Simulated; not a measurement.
The calculation used DFT PBE, scalar-relativistic, plane waves, PAW. All cells share a 420 eV cutoff and Γ-centred k meshes spaced at most about 0.3 Å⁻¹ (about 0.25 or finer for metals, 2π included). No spin polarisation.

Each guess is relaxed in cell and atoms at zero pressure, on a coarse mesh first where it starts far from rest and then on a converged one. The steps can't lower the symmetry of the start, but it can rise. Energies are static (0 K, no zero-point motion).

Two unrelaxed guesses for Yb2B2Mo:

Guess 1.

```
Yb B Mo
1.0
     4.97668    0.00000    0.00000
    -2.48834    4.30993    0.00000
     0.00000    0.00000    6.99491
Yb B Mo
2 2 1
Cartesian
  0.0000 0.0000 2.8378
  0.0000 0.0000 4.1571
  0.0000 2.8733 0.0000
  2.4884 1.4366 0.0000
  0.0000 0.0000 0.0000
```

Guess 2.

```
Yb B Mo
1.0
    -1.81887    1.81887    6.03589
     1.81887   -1.81887    6.03589
     1.81887    1.81887   -6.03589
Yb B Mo
2 2 1
Direct
  0.65834 0.65834 0.00000
  0.34166 0.34166 0.00000
  0.85725 0.85725 0.00000
  0.14275 0.14275 0.00000
  0.00000 0.00000 0.00000
```

Task: Where do they end, and which end is lower?

Result: Guess 2 ends lower, by 0.34 eV/atom. Guess 1: P6/mmm at 30.0 Å³/atom → P6/mmm at 22.3 Å³/atom; Guess 2: I4/mmm at 16.0 Å³/atom → I4/mmm at 18.3 Å³/atom. Counting B atoms around Mo and Yb (those within 1.25 times the shortest such distance or 1.15 times the sum of covalent radii, 1.27 where that leaves under three; the shortest distance is added where it exceeds 1.18 times the sum of covalent radii), the end of guess 1 has Yb 6 from 3.6 Å, Mo 6 and the end of guess 2 has Yb 5, Mo 2. End of guess 1. Conventional cell: a = 3.767 Å, c = 9.088 Å. Around Yb lies 1 Mo at 2.82 Å; B is surrounded by 3 B at 2.17 Å and 3 Mo at 2.17 Å; Mo is surrounded by 6 B at 2.17 Å and 2 Yb at 2.82 Å. End of guess 2. Conventional cell: a = 3.696 Å, c = 13.384 Å. Yb has 5 B at 2.61–2.72 Å and 4 Mo at 3.26 Å; B has 1 Mo at 2.02 Å and 5 Yb at 2.61–2.72 Å; around Mo lie 2 B at 2.02 Å and 8 Yb at 3.26 Å.

Ends held by symmetry can be saddle points. Neither end is the lowest form computed: that has space group P-3m1 (No. 164) and lies 0.42 eV/atom below the better end. Even the lowest of the cells shown lies +0.43 eV/atom against the elements. The 4f shell of Yb is treated without a Hubbard U.

Some types were kept out of the candidates beforehand, so the set may lack a known form.
